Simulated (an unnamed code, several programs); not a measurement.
B4SbP3 as one 8-atom ordering (I-42m) on the zincblende lattice, relaxed with r2SCAN in the unnamed code (plane waves, PAW): the symmetry is I-42m (No. 121, tetragonal); a = 4.712 Å, c = 9.393 Å in the conventional setting, 13.03 Å³ an atom. P is surrounded by 4 B at 2.00 Å; B is surrounded by 3 P at 1.96–2.00 Å and 1 Sb at 2.21 Å; P is surrounded by 4 B at 1.96 Å; Sb is surrounded by 4 B at 2.21 Å. The cell was then scaled with its shape and fractional coordinates held, which makes it stiffer than a relaxed compression. Note: simulated data, non-magnetic, for a generated structure that need not be the stable one.

```csv
V (Å³/atom),E (meV/atom)
12.252,24.35
12.643,5.79
13.034,0.00
13.816,20.00
```

Q: Pass a cubic E = c₀ + c₁u + c₂u² + c₃u³, with u = V − 12.936 Å³, through these points.

A: c₀ = 0.34, c₁ = -7.155, c₂ = 37.641, c₃ = -4.6911 (meV and Å³).

Q: Where is the minimum, and what bulk modulus follows?

A: dE/du = 0 at u = +0.097, so V₀ = 13.03 Å³. B = V₀ d²E/dV² = 13.03 × (2c₂ + 6c₃u) = 13.03 × 72.558 = 946 meV/Å³, and 1 meV/Å³ is 0.16022 GPa: 152 GPa. A third-order Birch-Murnaghan fit to all five points gives 13.03 Å³ and 150 GPa.

Q: Predict the energy and the pressure at the withheld volume, 13.425 Å³.

A: With u = +0.489: E ≈ 5.29 meV and P = −dE/dV ≈ -4.21 GPa. The run gives 5.24 meV and, from its stress, -4.19 GPa.

Run times: 5 of the runs behind this (r2SCAN single point; inputs of 8 atoms) took 9.6 to 11 s of wall time each (median 10 s), on 2 threads of Arm Neoverse V1. Launch command: `dft run input.yaml --threads 2 --pin off --max-ram 3686MiB --backend cpu --events-out ev --progress --plain --runs-dir out`. The hosts were shared with other jobs. The unnamed code was a development build.
